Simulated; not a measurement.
These are results of DFT PBE, scalar-relativistic, plane waves, PAW, not measurements. Settings: cutoff 420 eV, Γ-centred meshes spaced at most about 0.3 Å⁻¹, and about 0.25 Å⁻¹ or finer for metals (2π included), Gaussian smearing. Spin is collinear in cells that carry moments; the others ran without spin or lost their moments.

All energies are static (0 K, no zero-point motion).

Question: Order these relaxed structures of CsZn₄Mo by energy, lowest first, with the energy over the lowest of them.
A.
(parallel moments up to 1.7 μB)
```
CELL_PARAMETERS angstrom
4.68096 0.00000 0.00000
-2.34048 4.05383 0.00000
0.00000 0.00000 8.83456
ATOMIC_POSITIONS crystal
Cs 0.00000 0.00000 0.50000
Zn 0.00000 0.00000 0.14144
Zn 0.00000 0.00000 0.85856
Zn 0.66667 0.33333 0.80187
Zn 0.66667 0.33333 0.19813
Mo 0.66667 0.33333 0.50000
```

B.
(parallel moments up to 0.7 μB)
```
CELL_PARAMETERS angstrom
6.20556 0.00000 0.00000
-3.10278 5.37417 0.00000
0.00000 0.00000 3.89320
ATOMIC_POSITIONS crystal
Cs 0.00000 0.00000 0.00000
Zn 0.66667 0.33333 0.00000
Zn 0.00050 0.50025 0.50000
Zn 0.49975 0.50025 0.50000
Zn 0.49975 0.99950 0.50000
Mo 0.33333 0.66667 0.00000
```

C.
(parallel moments up to 1.2 μB)
```
CELL_PARAMETERS angstrom
5.11638 0.00000 0.00000
0.00000 5.11638 0.00000
0.00000 0.00000 7.44601
ATOMIC_POSITIONS crystal
Cs 0.00000 0.00000 0.00000
Zn 0.50000 0.50000 0.83252
Zn 0.50000 0.50000 0.16748
Zn 0.50000 0.00000 0.50000
Zn 0.00000 0.50000 0.50000
Mo 0.50000 0.50000 0.50000
```

D.
(no moments)
```
CELL_PARAMETERS angstrom
4.32583 0.00000 0.00000
0.00000 4.32583 0.00000
0.00000 0.00000 8.87874
ATOMIC_POSITIONS crystal
Cs 0.00000 0.00000 0.00000
Zn 0.50000 0.00000 0.65416
Zn 0.00000 0.50000 0.34584
Zn 0.50000 0.00000 0.34584
Zn 0.00000 0.50000 0.65416
Mo 0.50000 0.50000 0.50000
```

E.
(parallel moments up to 3.0 μB)
```
CELL_PARAMETERS angstrom
5.21733 0.00000 0.00000
-2.60867 4.51834 0.00000
0.00000 0.00000 6.32554
ATOMIC_POSITIONS crystal
Cs 0.00000 0.00000 0.00000
Zn 0.33333 0.66667 0.50000
Zn 0.66667 0.33333 0.50000
Zn 0.33333 0.66667 0.00000
Zn 0.66667 0.33333 0.00000
Mo 0.00000 0.00000 0.50000
```

Answer: D (0 meV/atom), B (12 meV/atom), C (219 meV/atom), E (608 meV/atom), A (850 meV/atom). Forms: D P4/mmm; B P-6m2; C P4/mmm; E P6/mmm; A P-6m2. Counting all near atoms (those within 1.25 times the shortest distance at each site; a plus sign parts nearer from farther groups; a slash parts the counts of unlike sites): D has Cs 8+4, Zn 3+4, Mo 8; B has Cs 20, Zn 6/4+4, Mo 6; C has Cs 8+8, Zn 2, Mo 6; E has Cs 8, Zn 8, Mo 8; A has Cs 3+2, Zn 4, Mo 5. All come from invented guesses. Even the lowest of the cells shown lies +0.42 eV/atom against the elements.

The k mesh leaves some 4 meV/atom of noise in the energy of each metallic cell. Another magnetic order may lie lower. Cells relaxed within their symmetry can be saddle points. Some candidate types were left out of the draw beforehand, so a known form may be missing.
